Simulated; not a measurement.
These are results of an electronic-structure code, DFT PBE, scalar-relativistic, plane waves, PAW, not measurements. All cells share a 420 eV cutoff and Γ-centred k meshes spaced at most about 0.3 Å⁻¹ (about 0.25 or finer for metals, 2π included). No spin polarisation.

Each guess is relaxed in cell and atoms at zero pressure, on a coarse mesh first where it starts far from rest and then on a converged one. The steps can't lower the symmetry of the start, but it can rise. Energies are static (0 K, no zero-point motion).

Two unrelaxed guesses for GaBiSe4:

A.

```
Ga Bi Se
1.0
     0.00000    4.44829    4.44829
     4.44829    0.00000    4.44829
     4.44829    4.44829    0.00000
Ga Bi Se
1 1 4
Direct
  0.00000 0.00000 0.00000
  0.75000 0.75000 0.75000
  0.87484 0.37505 0.37505
  0.37505 0.37505 0.37505
  0.37505 0.87484 0.37505
  0.37505 0.37505 0.87484
```

B.

```
Ga Bi Se
1.0
     0.00000    4.25432    4.25432
     4.25432    0.00000    4.25432
     4.25432    4.25432    0.00000
Ga Bi Se
1 1 4
Cartesian
  2.1272 2.1272 2.1272
  0.0000 0.0000 0.0000
  3.1842 3.1842 5.3245
  3.1842 5.3245 3.1842
  5.3245 3.1842 3.1842
  5.3245 5.3245 5.3245
```

Question: Where do they end, and which end is lower?

Answer: Both fall into one structure. A: F-43m at 29.3 Å³/atom → F-43m at 23.9 Å³/atom; B: F-43m at 25.7 Å³/atom → F-43m at 23.9 Å³/atom. Conventional cell: a = 8.313 Å. Ga is surrounded by 12 Se at 3.44 Å and 4 Bi at 3.60 Å; Bi is surrounded by 12 Se at 3.45 Å and 4 Ga at 3.60 Å; Se has 6 Se at 2.92–2.96 Å, 3 Ga at 3.44 Å and 3 Bi at 3.45 Å.

```cif
data_structure
_symmetry_space_group_name_H-M 'F-43m'
_symmetry_Int_Tables_number 216
_cell_length_a 8.3133
_cell_length_b 8.3133
_cell_length_c 8.3133
_cell_angle_alpha 90.000
_cell_angle_beta 90.000
_cell_angle_gamma 90.000
_cell_volume 574.55
loop_
_atom_site_label
_atom_site_type_symbol
_atom_site_symmetry_multiplicity
_atom_site_Wyckoff_symbol
_atom_site_fract_x
_atom_site_fract_y
_atom_site_fract_z
_atom_site_occupancy
Ga1 Ga 4 a 0.00000 0.00000 0.00000 1
Bi1 Bi 4 c 0.25000 0.25000 0.25000 1
Se1 Se 16 e 0.37424 0.12576 0.87424 1
```

Ends held by symmetry can be saddle points. This end isn't the lowest form computed: that has space group P2/c (No. 13) and lies 0.69 eV/atom below it. Even the lowest of the cells shown lies +0.43 eV/atom against the elements. Spin–orbit coupling, which can matter for Bi, is left out. Some structure types and database cells were kept out of the candidates from the start, so a known form may be missing.
